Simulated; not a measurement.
# VO2, rutile type: relaxing the atoms in a fixed cell, part 2 of 2

The start is VO2, rutile type, a known structure type filled with other elements, at an estimated volume. Where does it settle when we relax the atoms in a fixed cell, and what is it like there?

DFT, r2SCAN, collinear spin, plane waves, PAW. Relaxing the atoms in a fixed cell. Earlier steps stand in the parts before.

## (3) The output, continued

Output, continued:

```text
SCF iter   6: F=-8113.586892 eV  HF=-8113.586892 eV  |F-HF|=1.18e-7  |Δ(HF+E_count)|=   8.00e-7  Δρ=1.52e-5 (↑1.52e-5 ↓7.78e-6)  dr2=8.89e-8  dr2_τ=2.38e-9  dr2_m=9.86e-9  M=2.000 μB ∫|m|=2.786 μB  β_m=1.20  ethr=2.00e-10  ⟨swp⟩=8.1  Hψ=11708  notcnv=0  κ⁻¹=2.0e-4(r=5)
SCF iter   7: F=-8113.586892 eV  HF=-8113.586892 eV  |F-HF|=1.54e-8  |Δ(HF+E_count)|=   2.26e-7  Δρ=5.59e-6 (↑5.59e-6 ↓3.93e-6)  dr2=1.87e-8  dr2_τ=4.52e-10  dr2_m=1.05e-9  M=2.000 μB ∫|m|=2.786 μB  ethr=1.78e-10  ⟨swp⟩=5.5  Hψ=10138  notcnv=0
SCF 2 converged in 7 iterations: F = -8113.586892 eV  dr2 = 1.87e-8
relax step   2: F+E_penalty+E_count = -8113.58689187 eV  Δ(F+E_penalty+E_count) = -5.206e-4 eV  max|allowed force component| = 4.705e-2 eV/Å  Δτ_max = 0.0017 Å  (7 SCF iters, accepted)
SCF iter   1: F=-8113.587282 eV  HF=-8113.587127 eV  |F-HF|=1.55e-4  |Δ(HF+E_count)|=         —  Δρ=4.79e-4 (↑4.79e-4 ↓4.43e-4)  dr2=2.54e-4  dr2_τ=1.33e-3  dr2_m=3.36e-5  M=2.000 μB ∫|m|=2.784 μB  β_m=1.20  ethr=5.19e-6  ⟨swp⟩=2.2  Hψ=4468  notcnv=0  defer=103
preconditioner: auto → Kerker (q_TF=auto, 2.637 Å⁻¹)  [metal: Δε(μ)=0.023 eV  Ē_g=9.770 eV  σ=0.021 eV  W_gap=0.48  n_scr=18 (ndim 8)  ℏωp=27.7 eV  f_vac=0.023  D(μ)=1.54/eV (n_scr^D=10)]
spin=Collinear: Kerker preconditioning applied to the charge; magnetization (m = ρ↑ − ρ↓) channel mixes plain (no charge-response kernel on spin).
SCF iter   2: F=-8113.587316 eV  HF=-8113.587334 eV  |F-HF|=1.77e-5  |Δ(HF+E_count)|=   2.06e-4  Δρ=3.30e-4 (↑3.30e-4 ↓3.01e-4)  dr2=1.74e-4  dr2_τ=2.82e-6  dr2_m=6.64e-7  M=2.000 μB ∫|m|=2.784 μB  β_m=1.20  ethr=5.09e-7  ⟨swp⟩=2.1  Hψ=3739  notcnv=0  defer=103  κ⁻¹=1.0e0(r=1)
SCF iter   3: F=-8113.587338 eV  HF=-8113.587342 eV  |F-HF|=4.32e-6  |Δ(HF+E_count)|=   8.83e-6  Δρ=2.25e-4 (↑2.25e-4 ↓2.16e-4)  dr2=8.88e-5  dr2_τ=1.24e-6  dr2_m=9.25e-8  M=2.000 μB ∫|m|=2.784 μB  β_m=1.20  ethr=3.48e-7  ⟨swp⟩=1.0  Hψ=2057  notcnv=0  defer=103  κ⁻¹=1.2e-2(r=2)
SCF iter   4: F=-8113.587363 eV  HF=-8113.587361 eV  |F-HF|=2.34e-6  |Δ(HF+E_count)|=   1.83e-5  Δρ=6.30e-5 (↑5.86e-5 ↓6.30e-5)  dr2=4.27e-6  dr2_τ=1.02e-7  dr2_m=6.61e-8  M=2.000 μB ∫|m|=2.784 μB  β_m=1.20  ethr=1.78e-7  ⟨swp⟩=2.0  Hψ=2814  notcnv=0  defer=103  κ⁻¹=7.2e-4(r=3)
SCF iter   5: F=-8113.587364 eV  HF=-8113.587362 eV  |F-HF|=1.21e-6  |Δ(HF+E_count)|=   1.59e-6  Δρ=4.38e-5 (↑4.35e-5 ↓4.38e-5)  dr2=2.02e-6  dr2_τ=4.08e-8  dr2_m=2.63e-9  M=2.000 μB ∫|m|=2.784 μB  β_m=1.20  ethr=8.54e-9  ⟨swp⟩=1.8  Hψ=2504  notcnv=0  defer=103  κ⁻¹=2.5e-4(r=4)
SCF iter   6: F=-8113.587364 eV  HF=-8113.587364 eV  |F-HF|=1.17e-7  |Δ(HF+E_count)|=   1.25e-6  Δρ=1.64e-5 (↑1.64e-5 ↓1.54e-5)  dr2=4.55e-7  dr2_τ=7.30e-9  dr2_m=1.02e-8  M=2.000 μB ∫|m|=2.784 μB  β_m=1.20  ethr=4.04e-9  ⟨swp⟩=2.3  Hψ=3193  notcnv=0  defer=103  κ⁻¹=1.1e-4(r=5)
SCF iter   7: F=-8113.587364 eV  HF=-8113.587364 eV  |F-HF|=1.39e-8  |Δ(HF+E_count)|=   1.39e-7  Δρ=8.48e-6 (↑7.97e-6 ↓8.48e-6)  dr2=1.49e-7  dr2_τ=1.76e-9  dr2_m=6.98e-10  M=2.000 μB ∫|m|=2.784 μB  β_m=1.20  ethr=9.10e-10  ⟨swp⟩=2.1  Hψ=3171  notcnv=0  defer=103  κ⁻¹=2.4e-5(r=6)
SCF iter   8: F=-8113.587364 eV  HF=-8113.587364 eV  |F-HF|=1.95e-8  |Δ(HF+E_count)|=   1.79e-8  Δρ=5.87e-6 (↑5.87e-6 ↓5.50e-6)  dr2=5.41e-8  dr2_τ=7.74e-10  dr2_m=3.61e-10  M=2.000 μB ∫|m|=2.784 μB  ethr=2.00e-10  ⟨swp⟩=10.4  Hψ=10353  notcnv=0
SCF 3 converged in 8 iterations: F = -8113.587364 eV  dr2 = 5.41e-8
relax step   3: F+E_penalty+E_count = -8113.58736383 eV  Δ(F+E_penalty+E_count) = -4.720e-4 eV  max|allowed force component| = 1.883e-2 eV/Å  Δτ_max = 0.0054 Å  (8 SCF iters, accepted)
iter 1 solved again at ethr=1.08e-10 eV; its pass at ethr=3.10e-3 eV (dr2=5.41e-8 eV) is discarded
SCF iter   1: F=-8113.587364 eV  HF=-8113.587364 eV  |F-HF|=1.95e-8  |Δ(HF+E_count)|=         —  Δρ=5.87e-6 (↑5.87e-6 ↓5.50e-6)  dr2=5.41e-8  dr2_τ=7.74e-10  dr2_m=3.61e-10  M=2.000 μB ∫|m|=2.784 μB  β_m=1.20  ethr=1.08e-10  ⟨swp⟩=1.0  Hψ=7106  notcnv=0
preconditioner: auto → Kerker (q_TF=auto, 2.637 Å⁻¹)  [metal: Δε(μ)=0.024 eV  Ē_g=9.771 eV  σ=0.021 eV  W_gap=0.49  n_scr=18 (ndim 8)  ℏωp=27.7 eV  f_vac=0.022  D(μ)=1.50/eV (n_scr^D=8)]
spin=Collinear: Kerker preconditioning applied to the charge; magnetization (m = ρ↑ − ρ↓) channel mixes plain (no charge-response kernel on spin).
SCF iter   2: F=-8113.587364 eV  HF=-8113.587364 eV  |F-HF|=1.08e-8  |Δ(HF+E_count)|=   1.15e-8  Δρ=4.44e-6 (↑4.44e-6 ↓4.36e-6)  dr2=3.73e-8  dr2_τ=4.39e-10  dr2_m=2.46e-11  M=2.000 μB ∫|m|=2.784 μB  ethr=1.08e-10  ⟨swp⟩=6.8  Hψ=8548  notcnv=0
SCF 4 converged in 2 iterations: F = -8113.587364 eV  dr2 = 3.73e-8
SCF converged after 2 iterations
Stability not checked: this state was not tested for a lower state beside it, because the mixer in use, unlike msr1, does not test its closes by its own steps (another_mixer; see scf.mixing.algorithm and scf.lower_state_search)
Magnetization: 2.0000 μB (26.0000 up, 24.0000 down)
Absolute magnetization: 2.7843 μB (∫|ρ↑−ρ↓|, with the PAW one-centre terms)
Spin contamination: 0.0846 ħ² per cell (⟨S²⟩ above its minimum at these occupations)
Per-site moments (μB) at R_I (Å): [(0.9280054240202253, 0.802278885032519), (0.9280054240202265, 0.8022788850325189), (-0.09088296643829756, 0.802278885032519), (-0.09088296643829752, 0.8022788850325189), (-0.09088296643829749, 0.802278885032519), (-0.09088296643829755, 0.802278885032519)]
Free energy (F): -8113.587364 eV
Harris-Foulkes:  -8113.587364 eV  (|F-HF|=1.08e-8)
Internal energy: -8113.587048 eV  (E = F + TS)
E sigma→0 (E₀):  -8113.587206 eV
Entropy (-TS):   -0.000315 eV (-0.053 meV/atom)
Fermi energy:    10.041155 eV
--- Per-component energies (eV) ---
  E_band       = -521.778841
  E_kinetic    = 1368.445446
  E_local      = -3605.202246  (includes V_loc(G=0)·N_el)
  E_nonlocal   = 88.933710
  E_hartree    = 1453.653804
  E_xc         = -545.563695
  E_vxc        = -788.835446  (∫ρ·V_xc dr)
  E_paw        = -2874.974214  (= ΣΔE_a)
  E_vpaw       = -543.852040  (= ΣTr[D̂ρ^β])
  E_aug_tail   = 0.004765  (compensation charges beyond the density's cutoff)
  E_vtau       = 51.425791  (kinetic-family band-sum trace: ∫τ·v_τ [+ j·A + Jᵃ·Aᵃ] dr)
  E_ewald      = -3998.225293
  E_core_change = -0.659325  (= ΣΔE_core)
  E_smearing   = -0.000315  (= −TS)
  E_closure    = -0.000000  (closes the sum)
  Σ components = -8113.587364   (vs F -8113.587364, Δ=0.00e0)
--- Forces (eV/Å), atoms counted from 1 ---
  atom   1  V      0.00000000    -0.00000000     0.00000000
  atom   2  V      0.00000000     0.00000000     0.00000000
  atom   3  O     -0.01883944    -0.01883944     0.00000000
  atom   4  O      0.01883944     0.01883944     0.00000000
  atom   5  O     -0.01883944     0.01883944     0.00000000
  atom   6  O      0.01883944    -0.01883944     0.00000000
  max |Σ_I F_I| component: 1.04e-17 eV/Å
--- Stress (GPa, compression-positive) ---
       -6.298974       0.000000       0.000000
        0.000000      -6.298974       0.000000
        0.000000       0.000000     -21.999671
  P = ⅓ Tr σ = -11.5325 GPa (-115.325 kbar)
--- Band table (eV; the first three rows and the last of 60) ---
  k-point 0 ↑: bands = ["-58.7132", "-58.7049", "-31.4477", "-31.4477", "-31.2972", "-31.2972", "-31.2869", "-31.2662", "-10.7115", "-9.3364", "-8.7912", "-8.7912", "2.4765", "3.1568", "3.5962", "4.4208", "4.4208", "5.9922", "5.9922", "6.3433", "7.9080", "8.3833", "8.3833", "8.7856", "9.3093", "9.3093", "9.3580", "9.7520", "9.9480", "11.8903", "12.1875", "14.2311"]
  k-point 1 ↑: bands = ["-58.7102", "-58.7025", "-31.4397", "-31.4397", "-31.3199", "-31.3010", "-31.2960", "-31.2960", "-10.5695", "-9.2781", "-8.8424", "-8.8424", "2.6830", "3.3007", "3.7753", "4.3058", "4.3058", "5.8738", "6.2625", "6.2625", "7.1906", "7.8210", "7.8210", "8.7496", "9.6131", "9.7570", "9.7956", "9.7956", "10.0838", "11.7866", "12.3818", "13.9625"]
  k-point 2 ↑: bands = ["-58.7028", "-58.6969", "-31.4198", "-31.4198", "-31.3984", "-31.3844", "-31.2934", "-31.2934", "-10.1931", "-9.1627", "-8.9657", "-8.9657", "3.2208", "3.6459", "4.2346", "4.2346", "4.2994", "4.9878", "6.0091", "6.7149", "6.7149", "6.9494", "6.9494", "8.2817", "9.6157", "10.2273", "10.2437", "10.4275", "10.4275", "11.4879", "12.7825", "13.5444"]
  k-point 29 ↓: bands = ["-57.1645", "-57.1645", "-30.0667", "-30.0609", "-30.0567", "-30.0500", "-29.5082", "-29.5072", "-9.5048", "-9.3975", "-9.3593", "-9.2513", "3.4953", "3.7610", "3.8393", "3.9607", "4.9029", "5.1265", "5.7614", "5.8081", "7.1768", "7.2464", "7.7099", "7.8074", "11.3688", "11.6056", "11.7174", "11.7210", "12.4817", "12.7498", "13.6014", "14.1099"]
--- Relaxed structure (3 steps of the walk, 3 accepted, 0 SCFs on fresh bases) ---
  F+E_penalty+E_count = -8113.58736383 eV   max|allowed force component| = 1.883e-2 eV/Å
  atoms:
    - { symbol: V, position: [7.970487557139649e-21, 7.970487557139657e-21, 0.0] }
    - { symbol: V, position: [0.5, 0.5, 0.49999999999999994] }
    - { symbol: O, position: [0.3051124217998563, 0.3051124217998563, 0.0] }
    - { symbol: O, position: [0.6948875782001436, 0.6948875782001436, 0.0] }
    - { symbol: O, position: [0.8051124217998564, 0.1948875782001437, 0.49999999999999994] }
    - { symbol: O, position: [0.1948875782001437, 0.8051124217998564, 0.49999999999999994] }
--- Löwdin populations: 6 sites ---
  site symbol       q [e]    m [muB]
     0      V     11.5282     1.2172
     1      V     11.5282     1.2172
     2      O      6.6935    -0.1135
     3      O      6.6935    -0.1135
     4      O      6.6935    -0.1135
     5      O      6.6935    -0.1135
  spilling = 0.003388 (of n_electrons = 50.000000)
--- Bader charges: 6 sites ---
  site symbol  charge [e]  shift [e]    m [muB]
     0      V      2.2115     0.0023     1.1117
     1      V      2.2115     0.0023     1.1117
     2      O     -1.1057     0.0011    -0.0559
     3      O     -1.1057     0.0011    -0.0559
     4      O     -1.1057     0.0011    -0.0559
     5      O     -1.1057     0.0011    -0.0559
  estimated error of the sums over rays = 6.0e-4 e
```

Run time: 1.7 min. Hardware: 2 threads of Intel Xeon Platinum 8175M at 2.50GHz (Skylake/Cascade Lake), shared host; peak memory 0.69 GiB.

Step by step:

| step | energy from step 1 (eV/cell) | largest force component (eV/Å) |
| --- | --- | --- |
| 1 | 0.0000 | 0.0616 |
| 2 | -0.0005 | 0.0470 |
| 3 | -0.0010 | 0.0188 |

Step 1 is the start.

The largest move, 0.01 Å, is shared by several atoms, O4 among them.

## (4) Density of states

Counts of states in windows (eV from the Fermi level; tetrahedra), total and projected:

| from | to | total | up | down | O p | V d |
| --- | --- | --- | --- | --- | --- | --- |
| -8.0 | -7.0 | 0.23 | 0.16 | 0.07 | 0.16 | 0.05 |
| -7.0 | -6.0 | 4.54 | 2.43 | 2.12 | 3.34 | 1.03 |
| -6.0 | -5.0 | 4.85 | 2.30 | 2.56 | 3.47 | 1.26 |
| -5.0 | -4.0 | 4.59 | 2.25 | 2.35 | 3.72 | 0.70 |
| -4.0 | -3.0 | 5.10 | 2.59 | 2.51 | 4.25 | 0.73 |
| -3.0 | -2.0 | 4.16 | 1.93 | 2.23 | 3.70 | 0.40 |
| -2.0 | -1.0 | 0.52 | 0.35 | 0.17 | 0.49 | 0.03 |
| -1.0 | 0.0 | 1.91 | 1.91 | 0.00 | 0.28 | 1.61 |
| 0.0 | 1.0 | 3.15 | 3.06 | 0.09 | 0.65 | 2.44 |
| 1.0 | 2.0 | 4.42 | 1.04 | 3.38 | 0.60 | 3.74 |

The bands computed are complete only to about 2.4 eV above the Fermi level.

## (5) Populations, charges, moments

Gathered by element (positive charge: electrons given up): Löwdin charges also hold the electrons that the projection spills.

| element | atoms | Bader charge (e) | Bader volume (Å³) | Löwdin charge (e) | Bader moment, size (μB) |
| --- | --- | --- | --- | --- | --- |
| V | 2 | +2.21 | 7.1 | +1.47 | 1.11 |
| O | 4 | -1.11 | 11.8 | -0.69 | 0.06 |

The Löwdin projection spills 0.3 % of the electrons and depends on the orbitals chosen; where it disagrees with Bader's partition, neither is an observable.

The main site moments: V1 up, V2 up.

## (6) Fields in real space

Maps in the plane spanned by a and b at height 0.000 along c (axes of the input's cell), one cell: a runs left to right (14 points from zero), b bottom to top (14 points), 90° apart. These are the smooth PAW fields, not the true ones near the nuclei.

Valence density. Values in e/Å³, 14 rows by 14 columns:
```
10.80  6.80  1.56  0.23  0.09  0.05  0.04  0.06  0.12  0.21  0.29  0.39  1.64  6.92
 2.60  1.56  0.42  0.15  0.08  0.05  0.06  0.14  0.38  0.82  1.04  0.80  0.70  1.64
 0.32  0.23  0.15  0.11  0.07  0.06  0.10  0.32  1.17  3.38  4.18  2.25  0.80  0.39
 0.12  0.09  0.08  0.07  0.06  0.07  0.14  0.50  2.25  6.38  7.31  4.18  1.04  0.29
 0.08  0.05  0.05  0.06  0.07  0.08  0.16  0.48  1.89  5.27  6.38  3.38  0.82  0.21
 0.05  0.04  0.06  0.10  0.14  0.16  0.18  0.33  0.85  1.89  2.25  1.17  0.38  0.12
 0.04  0.06  0.14  0.32  0.50  0.48  0.33  0.25  0.33  0.48  0.50  0.32  0.14  0.06
 0.05  0.12  0.38  1.17  2.25  1.89  0.85  0.33  0.18  0.16  0.14  0.10  0.06  0.04
 0.08  0.21  0.82  3.38  6.38  5.27  1.89  0.48  0.16  0.08  0.07  0.06  0.05  0.05
 0.12  0.29  1.04  4.18  7.31  6.38  2.25  0.50  0.14  0.07  0.06  0.07  0.08  0.09
 0.32  0.39  0.80  2.25  4.18  3.38  1.17  0.32  0.10  0.06  0.07  0.11  0.15  0.23
 2.60  1.64  0.70  0.80  1.04  0.82  0.38  0.14  0.06  0.05  0.08  0.15  0.42  1.56
10.80  6.92  1.64  0.39  0.29  0.21  0.12  0.06  0.04  0.05  0.09  0.23  1.56  6.80
16.50 10.80  2.60  0.32  0.12  0.08  0.05  0.04  0.05  0.08  0.12  0.32  2.60 10.80
```

ELF. Values, 14 rows by 14 columns:
```
0.76 0.76 0.47 0.06 0.04 0.02 0.01 0.06 0.30 0.48 0.40 0.11 0.37 0.73
0.59 0.47 0.12 0.05 0.04 0.02 0.03 0.33 0.69 0.80 0.81 0.59 0.14 0.37
0.08 0.06 0.05 0.05 0.03 0.02 0.10 0.60 0.82 0.80 0.77 0.83 0.59 0.11
0.07 0.04 0.04 0.03 0.02 0.03 0.18 0.69 0.81 0.53 0.32 0.77 0.81 0.40
0.07 0.02 0.02 0.02 0.03 0.04 0.14 0.60 0.80 0.64 0.53 0.80 0.80 0.48
0.03 0.01 0.03 0.10 0.18 0.14 0.09 0.29 0.71 0.80 0.81 0.82 0.69 0.30
0.01 0.06 0.33 0.60 0.69 0.60 0.29 0.10 0.29 0.60 0.69 0.60 0.33 0.06
0.03 0.30 0.69 0.82 0.81 0.80 0.71 0.29 0.09 0.14 0.18 0.10 0.03 0.01
0.07 0.48 0.80 0.80 0.53 0.64 0.80 0.60 0.14 0.04 0.03 0.02 0.02 0.02
0.07 0.40 0.81 0.77 0.32 0.53 0.81 0.69 0.18 0.03 0.02 0.03 0.04 0.04
0.08 0.11 0.59 0.83 0.77 0.80 0.82 0.60 0.10 0.02 0.03 0.05 0.05 0.06
0.59 0.37 0.14 0.59 0.81 0.80 0.69 0.33 0.03 0.02 0.04 0.05 0.12 0.47
0.76 0.73 0.37 0.11 0.40 0.48 0.30 0.06 0.01 0.02 0.04 0.06 0.47 0.76
0.66 0.76 0.59 0.08 0.07 0.07 0.03 0.01 0.03 0.07 0.07 0.08 0.59 0.76
```

Atoms within 0.2 Å of the plane, in fractions of a and b: V at (0.00, 0.00), O at (0.31, 0.31), O at (0.69, 0.69).

At the density minimum on some short contacts:

| contact | length (Å) | minimum at (fraction) | density (e/Å³) | ELF |
| --- | --- | --- | --- | --- |
| V1–O5 | 1.945 | deep in a PAW sphere | – | – |

```
fraction  V1–O5
     0.2   8.87
     0.3   3.82
     0.4   1.25
     0.5  0.711
     0.6   1.06
     0.7   2.26
     0.8   4.66
```

(Smooth valence density in e/Å³ at fractions of each contact.)

## (7) Summary of results

The summary covers parts 1 to 2.

| quantity | value |
| --- | --- |
| moves | 2 |
| energy gained | 0.2 meV/atom |
| largest move | 0.01 Å (O) |
| space group (0.01 Å), before / after | P4_2/mnm / P4_2/mnm |
| pressure left in the fixed cell | -11.5 GPa |
| character | half-metal |
| density of states, mean within 0.25 eV of the Fermi level | 2.8 per eV per cell |
| gap of spin down | 2.17 eV |
| Bader charges | V +2.21, O -1.11 e |
| net moment | 2.00 μB per cell |
| largest moment | 1.11 μB on V (Bader basin) |

What this shows: In the fixed cell the largest move of an atom is 0.01 Å. The fixed cell still holds a mean pressure of -11.5 GPa, so it would shrink if let free. With 16 symmetry operations imposed, the end may be a saddle point towards distortions that break them. It is a half-metal: only one spin has states at the Fermi level; within 0.25 eV of the Fermi level the density of states averages 2.8 per eV per cell, mostly V d (80 %) and O p (18 %). V loses most charge (+2.21 e on average) and O gains most (-1.11 e). The moments, up to 1.11 μB on V, are parallel: the net moment is 2.00 μB per cell against 2.78 μB of absolute spin density.

Limits of this run: a 3d oxide or halide that comes out metallic without a U or exact exchange, which may be an insulator in nature; one start, so the state may not be the lowest; the SCF threshold is loose for a stress.
